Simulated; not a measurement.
## InGaO: a bulk modulus from differences

The structure comes from a proposed guess, relaxed at this level; another structure or a mixture of phases may lie lower.

These are results of an electronic-structure code, DFT PBE, scalar-relativistic, plane waves, PAW, not measurements. The final run on the 6-atom cell used 420 eV, a Γ-centred 12×12×4 mesh, 0.10 eV smearing and no spin polarisation.

Space group P-3m1 (No. 164). a = 3.143 Å, b = 3.143 Å, c = 14.448 Å, α = 90.00°, β = 90.00°, γ = 120.00°
| atom | site | symmetry | x | y | z |
| --- | --- | --- | --- | --- | --- |
| In | 2d | 3m. | 0.3333 | 0.6667 | 0.6022 |
| Ga | 2c | 3m. | 0.0000 | 0.0000 | 0.0871 |
| O | 2d | 3m. | 0.3333 | 0.6667 | 0.1375 |

The cell was set to several volumes, with shape and atoms relaxed at each where symmetry leaves them free. Pressure is positive in compression, and energies count from the lowest row. No row has a gap on its mesh.

| row | V (Å³/atom) | P (GPa) | ΔE (meV/atom) |
| --- | --- | --- | --- |
| 1 | 18.131 | 3.23 | 18.2 |
| 2 | 18.749 | 1.89 | 8.5 |
| 3 | 19.367 | ? | ? |
| 4 | 19.985 | 0.43 | 0.7 |
| 5 | 20.603 | 0.00 | 0.0 |
| 6 | 21.221 | -0.22 | 0.3 |
| 7 | 21.839 | -0.28 | 1.0 |
| 8 | 22.664 | -0.31 | 2.1 |

Question: Find B = −V·ΔP/ΔV from rows 4 and 6 and from rows 1 and 2, and from the two its slope B′ and its value B0 at zero pressure.

Answer: Rows 4 and 6 give −(19.985 + 21.221)/2 × (-0.22 − (0.43))/(21.221 − 19.985) = 10.8 GPa at a mean pressure of 0.10 GPa. Rows 1 and 2 give −(18.131 + 18.749)/2 × (1.89 − (3.23))/(18.749 − 18.131) = 40.0 GPa at a mean pressure of 2.56 GPa. So B′ = (40.0 − 10.8)/(2.56 − (0.10)) = 11.87 and B0 = 10.8 − 11.87 × (0.10) = 9.6 GPa. A third-order Birch–Murnaghan fit to all the energies gives B0 = 8.6 GPa and B′ = 21.6.

Question: Estimate the pressure and energy of row 3.

Answer: From row 5, V0 = 20.603 × (1 + (0.00)/9.6) = 20.603 Å³/atom. Murnaghan's form P = (B0/B′)·[(V0/V)^B′ − 1] gives (9.6/11.87) × [(20.603/19.367)^11.87 − 1] = 0.88 GPa; the computed pressure is 1.02 GPa, so the estimate is off by -0.14 GPa. The work of compression from row 4, with the mean of the two pressures, gives ΔE = 0.7 + (0.88 + 0.43)/2 × (19.985 − 19.367)/160.2 × 1000 = 3.2 meV/atom (1 eV/Å³ = 160.2 GPa); the computed value is 3.2 meV/atom.

Weakly bound directions are ill-defined at this level, which has no dispersion term. All volumes keep the k mesh of the relaxed cell. A later test with randomly moved atoms ended 4 meV/atom lower on a coarse mesh, in P1 at a loose tolerance, which is no clear verdict on its stability.

Wall time of the runs with 6 atoms in the input, where recorded: PBE cell relaxation (2 runs), 50 s to 5.2 min each; PBE fixed-volume relaxation (7 runs), 2.2 to 4.1 min each. They ran on one thread of Intel Xeon at 2.5 GHz (Skylake/Cascade Lake). Launch command: `dft run input.yaml --threads 1 --pin off --max-ram 2560MiB --backend cpu --events-out ev --progress --plain --runs-dir out`. Each time covers all that its run computed. The hosts were shared with other jobs. The program was a development build.
